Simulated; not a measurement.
Computed with DFT PBE, scalar-relativistic, plane waves, PAW. All cells share a 420 eV cutoff and Γ-centred k meshes spaced about 0.3 Å⁻¹ or finer (0.25 for metals, 2π included). No spin polarisation.

Relaxed structures of Ga3P, with energies over the first row. Coordination counts Ga atoms around P (those within 1.25 times the shortest such distance or 1.15 times the sum of covalent radii, 1.27 where that leaves under three).

```tsv
#	form	sites	V (Å³/atom)	coordination	ΔE (meV/atom)
1	P-4m2	Ga 2g, 1c; P 1a	22.5	P 4	0
2	P3m1	Ga 1a, 1b, 1c, 1a, 1b, 1c; P 1b, 1a	20.8	P 4	40
3	P6_3/mmc	Ga 2b, 4f; P 2a	19.8	P 6	118
4	Fmmm	Ga 4b, 8c; P 4a	18.1	P 8	169
```

A further structure, relaxed alike:

```yaml
crystal:
  lattice:
    - [6.82845, 0.00000, 0.00000]
    - [0.00000, 7.43783, 0.00000]
    - [0.00000, 0.00000, 6.05361]
  atoms:
    - { symbol: Ga, position: [0.13818, 0.75000, 0.26514] }
    - { symbol: Ga, position: [0.63818, 0.75000, 0.23486] }
    - { symbol: Ga, position: [0.66000, 0.54654, 0.63618] }
    - { symbol: Ga, position: [0.66000, 0.95346, 0.63618] }
    - { symbol: Ga, position: [0.16000, 0.95346, 0.86382] }
    - { symbol: Ga, position: [0.16000, 0.54654, 0.86382] }
    - { symbol: Ga, position: [0.86182, 0.25000, 0.73486] }
    - { symbol: Ga, position: [0.36182, 0.25000, 0.76514] }
    - { symbol: Ga, position: [0.84000, 0.04654, 0.13618] }
    - { symbol: Ga, position: [0.34000, 0.04654, 0.36382] }
    - { symbol: Ga, position: [0.84000, 0.45346, 0.13618] }
    - { symbol: Ga, position: [0.34000, 0.45346, 0.36382] }
    - { symbol: P, position: [0.97218, 0.75000, 0.61957] }
    - { symbol: P, position: [0.47218, 0.75000, 0.88043] }
    - { symbol: P, position: [0.02782, 0.25000, 0.38043] }
    - { symbol: P, position: [0.52782, 0.25000, 0.11957] }
```

Task: Where does it fall in the ranking, and at what energy?

Result: It falls between rows 2 and 3, 87 meV/atom above row 1, with space group Pnma (No. 62) and 19.2 Å³/atom. Counting Ga atoms around P, this cell has P 5 and row 1 has P 4. Ga on a site of symmetry m is surrounded by 1 P at 2.43 Å, 2 Ga at 2.67 Å, 2 Ga at 2.87 Å and 2 Ga at 3.10 Å; Ga on a site of symmetry 1 is surrounded by 2 P at 2.47–2.62 Å, 3 Ga at 2.67–2.87 Å and 2 Ga at 3.03–3.10 Å; P is surrounded by 5 Ga at 2.43–2.62 Å.

With atoms moved at random, row 2 (by 23 meV/atom) fell into a lower structure and row 1 came back. Row 3, row 4 and the further cell had no clear such test and can be saddle points.

Wall-clock times, where recorded: PBE phonon run, 2.4 min on 3 threads; PBE cell relaxation (5 runs, 4 to 16 atoms), 37 s to 13 min each on one thread. They ran on Intel Xeon 6975P-C (Granite Rapids). Launch command of the longest: `dft run input.yaml --threads 1 --pin off --max-ram 2560MiB --backend cpu --events-out ev --progress --plain --runs-dir out`. This isn't a like-for-like benchmark. The hosts were shared, and the program was a development build.
